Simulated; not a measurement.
# Notes on a calculation: zincblende-structured BaO

Level of theory: DFT, PBEsol, scalar-relativistic, no spin polarisation; plane waves to 420 eV with PAW datasets, Γ-centred 10×10×10 mesh, 0.05 eV Gaussian smearing; PAW files: the program's generated set soft_2.

This is a trial structure: the heavier alkaline earths' oxides and chalcogenides take the rock-salt structure.

The start:

```xyz
2
Lattice="0.0000 2.9849 2.9849 2.9849 0.0000 2.9849 2.9849 2.9849 0.0000" Properties=species:S:1:pos:R:3 pbc="T T T"
Ba    0.0000    0.0000    0.0000
O     1.4925    1.4925    1.4925
```

The first steps of the search for zero pressure:

```tsv
run	level	k-mesh	kind	V (Å³/atom)	P (GPa)	gap on the mesh (eV)
1	PBEsol	10×10×10	fixed cell	26.59	-2.7	2.17
2	PBEsol	10×10×10	fixed cell	26.12	-1.9	2.21
```

Q: At which volume does PBEsol reach zero pressure?

A: 25.18 Å³/atom, about 5.3 % under the start.

The steps that followed:

```tsv
run	level	k-mesh	kind	V (Å³/atom)	P (GPa)	E − E(final) (meV/atom)	gap on the mesh (eV)
3	PBEsol	10×10×10	fixed cell	25.18	0.0	0.0	2.27
```

The final structure (symmetry read at 0.01 Å). Symmetry: F-43m, No. 216, cubic system. The conventional cell has a = 5.862 Å, b = 5.862 Å, c = 5.862 Å, α = 90.00°, β = 90.00°, γ = 90.00°. Ba (site symmetry -43m) has 4 O at 2.54 Å as nearest neighbours. O (site symmetry -43m) has 4 Ba at 2.54 Å as nearest neighbours. (Neighbours are counted to 15 % beyond the shortest distance.)

At the final geometry the gap, band path included, is 2.27 eV. The equation of state gives B0 = 54 GPa. The elastic tensor is positive definite (smallest eigenvalue 9.1 GPa). Against the elements' standard states, run alike and uncorrected, the formation energy is -2.53 eV/atom. 

**Reading the result.**

Formal charges Ba²⁺, O²⁻ balance and leave closed shells on every ion, so a band insulator is expected, and the gap is 2.27 eV.

Within 0.6 eV of the edges the projected states are 93 % O 2p at the top of the valence band and 74 % Ba 6s at the bottom of the conduction band. The lowest excitation takes an electron from O back to Ba, as in polar semiconductors.

Semilocal functionals underestimate band gaps, commonly by a third or more. Spin–orbit coupling, which matters for such heavy elements, is left out.

Wall time of the runs with 2 atoms in the input, where recorded: PBEsol single point (8 runs), 1.6 to 4.8 s each; PBEsol elastic-constant run, 38 s. They ran on 4 threads (processor not recorded). Each time covers all that its run computed. The program was a development build.
